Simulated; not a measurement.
**What a trial cell of TiPt relaxes into**

Theory: DFT PBE, scalar-relativistic, plane waves, PAW. Cutoff 420 eV, Γ-centred k mesh, Gaussian smearing, no spin polarisation in the final step.

TiPt was placed on the zinc blende structure type (F-43m, No. 216), with Ti in place of Zn, Pt in place of S, at a guessed volume.

```yaml
crystal:
  lattice:
    - [0.00000, 2.53737, 2.53737]
    - [2.53737, 0.00000, 2.53737]
    - [2.53737, 2.53737, 0.00000]
  atoms:
    - { symbol: Ti, position: [0.00000, 0.00000, 0.00000] }
    - { symbol: Pt, position: [0.75000, 0.75000, 0.75000] }
```

Cell and atoms relax at zero pressure; the relaxation can't lower the symmetry of the start. After a coarse first stage the cell is made exact in the group found at 0.06 Å.

The zero of energy is the elements' standard structures at the same level; no fitted shifts are applied.

Describe the relaxed structure.

It keeps F-43m (No. 216). The result has the zinc blende structure. Conventional cell: a = 5.701 Å. Ti is coordinated by 4 Pt at 2.47 Å; Pt has 4 Ti at 2.47 Å.

Space group F-43m (No. 216). a = 5.701 Å, b = 5.701 Å, c = 5.701 Å, α = 90.00°, β = 90.00°, γ = 90.00°
| atom | site | symmetry | x | y | z |
| --- | --- | --- | --- | --- | --- |
| Ti | 4a | -43m | 0.0000 | 0.0000 | 0.0000 |
| Pt | 4c | -43m | 0.2500 | 0.2500 | 0.2500 |

What are its volume, energy, density and gap?

The volume per atom is 23.16 Å³ and the density is 8.71 g/cm³. The energy over the elements is -0.10 eV/atom and the gap on the 16×16×16 mesh is 0 eV (a metal).

The final run used a 16×16×16 mesh on its 2-atom cell and 0.10 eV smearing. For metals, differences of a few meV/atom aren't resolved. Spin–orbit coupling is left out. A structure relaxed within its symmetry needn't be a true minimum.

Cost: 3 runs of about 0.93 core-minutes in all, on Arm Neoverse V2 (shared hosts).